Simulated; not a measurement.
Structure: AlGaAs₂, ordered on the zincblende lattice (R3m) with 8 atoms a cell, at its r2SCAN minimum. The symmetry is R3m (No. 160, trigonal); conventional cell a = 4.013 Å, c = 39.272 Å, 22.82 Å³ an atom. Al is surrounded by 4 As at 2.46 Å; Al is surrounded by 4 As at 2.45–2.46 Å; Ga is surrounded by 4 As at 2.46 Å; Ga is surrounded by 4 As at 2.45–2.46 Å; As is surrounded by 4 Al at 2.46 Å; As is surrounded by 3 Al at 2.45 Å and 1 Ga at 2.46 Å; As is surrounded by 4 Ga at 2.45–2.46 Å; As is surrounded by 1 Al at 2.46 Å and 3 Ga at 2.46 Å.

```
Al Ga As
1.0
     2.00648    1.15844   13.09076
    -2.00648    1.15844   13.09076
     0.00000   -2.31689   13.09076
Al Ga As
2 2 4
Direct
  0.99998 0.99998 0.99998
  0.24984 0.24984 0.24984
  0.49995 0.49995 0.49995
  0.75013 0.75013 0.75013
  0.31252 0.31252 0.31252
  0.56254 0.56254 0.56254
  0.81252 0.81252 0.81252
  0.06254 0.06254 0.06254
```

The questions ask for values computed with an electronic-structure code on this geometry. No magnetic order and no zero-point or thermal motion; the cell was built from a prototype and may be hypothetical.

**Question.** What gap does PBE give, and where are the band edges?

**Answer.** The PBE gap is direct at Γ: 0.99 eV.

**Question.** How does the gap change from PBE to PBE+SOC (8×8×8)?

**Answer.** With PBE+SOC the gap is 0.88 eV and direct, at Γ. The gap differs by -0.11 eV from PBE's.

**Question.** Estimate the gap with r2SCAN on 8×8×8.

**Answer.** With r2SCAN the gap is 1.48 eV and direct, at Γ. The gap differs by +0.49 eV from PBE's.

**Question.** How does the gap change from PBE to HSE06 (4×4×4)?

**Answer.** The HSE06 gap is direct at Γ: 1.89 eV. The gap differs by +0.90 eV from PBE's.

**Question.** Estimate the gap with PBE0 on 4×4×4.

**Answer.** PBE0 gives a direct gap of 2.50 eV at Γ. The gap differs by +1.51 eV from PBE's.

**Question.** What do these levels agree on?

**Answer.** r2SCAN covers 55 % of the step from PBE to HSE06, while HSE06 needs about 7 times r2SCAN's rough cost (on a coarser mesh). For gaps to 0.1 eV, spin-orbit coupling (up to 0.10 eV here) has to be included. All these functionals give a gap of the same kind, direct.

Only the levels marked +SOC include spin-orbit coupling.

Cost: 7 timed runs behind this (inputs of 8 atoms) needed 21 s to 3.8 min of wall time each (median 81 s), on 4 threads of Arm Neoverse V2. For example: PBE band structure, 21 s; r2SCAN single point, 33 s; r2SCAN relaxation, 62 s; PBE relaxation, 81 s; PBE0 single point, 3.8 min; HSE06 single point, 3.8 min. Launch command: `dft run input.yaml --threads 4 --pin off --max-ram 6451MiB --backend cpu --events-out ev --progress --plain --runs-dir out`. The times give a sense of scale, and aren't a controlled comparison. The hosts were shared with other jobs. The program was a development build.
